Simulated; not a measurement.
# MoSi2-type BaF₂

The computed numbers are results of PBE, scalar-relativistic (no spin polarisation) in a plane-wave PAW code at 420 eV, 14×14×14 k-mesh, Gaussian smearing of 0.05 eV; PAW files: the program's generated set soft_2.

```
Ba F
1.0
    -1.82950    1.82950    3.88521
     1.82950   -1.82950    3.88521
     1.82950    1.82950   -3.88521
Ba F
1 2
Cartesian
  0.0000 0.0000 0.0000
  0.0000 0.0000 2.6476
  0.0000 0.0000 5.1228
```

The start was a prototype's sites filled with these elements. The Crystallography Open Database lists the compound in space group Fm-3m, so this is a trial structure.

The geometry was relaxed with PBE and stays fixed; the gap of the first row includes a band path, the others are on their meshes. A negative pressure means that the level wants a smaller cell.

```
level    k-mesh  gap (eV)  P (GPa)  rough cost (core-min)
  PBE  14×14×14      4.33      0.0                      –
```

Question: What do the gap and the pressure become under LDA (14×14×14)?

Answer: Gap 4.17 eV, pressure -7.1 GPa; cost of the order of 13 core-seconds.

Question: Give the gap and the pressure for PBE with spin–orbit coupling (14×14×14).

Answer: Gap 4.33 eV, pressure 0.0 GPa; cost of the order of 110 core-seconds.

Question: What do the gap and the pressure become under PBEsol (14×14×14)?

Answer: Gap 4.21 eV, pressure -3.8 GPa; cost roughly 14 core-seconds.

Question: Give the gap and the pressure for r²SCAN (14×14×14, 500 eV).

Answer: Gap 4.87 eV, pressure -2.3 GPa; cost about 30 core-seconds.

Question: And under HSE06 (6×6×6): gap, pressure?

Answer: Gap 6.21 eV, pressure -1.5 GPa; cost about 60 core-seconds.

**Why the levels differ.**

To first order a pressure P at this geometry moves the equilibrium volume by ΔV/V ≈ P/B0, with B0 = 56 GPa from PBE's equation of state: r²SCAN −2.26/56.4 = −4.0 %, about 16.6 Å³/atom; PBEsol −3.78/56.4 = −6.7 %, about 16.2 Å³/atom; HSE06 −1.51/56.4 = −2.7 %, about 16.9 Å³/atom (from 17.34). These are estimates, not relaxations, and those over 6 % overshoot where the cell shrinks, since it stiffens.

The pressures rise from LDA over PBEsol to PBE. The gradient terms favour an uneven density and so weaken the binding; PBEsol's are smaller than PBE's, and LDA has none.

Spin–orbit coupling leaves the gap on the mesh nearly as it is, so the states at the edges carry little orbital momentum on heavy atoms, or both edges shift alike.

HSE06 widens the gap from 4.33 to 6.21 eV (meshes differ): its quarter of short-range exact exchange removes part of the self-interaction that holds occupied states too high in PBE.

Semilocal functionals underestimate band gaps, commonly by a third or more.

The hybrid's mesh is coarser. The hybrid's pressure is less tightly converged. Pressures are a third of the stress tensor's trace; costs are rough, on shared cores (Arm Neoverse V2).
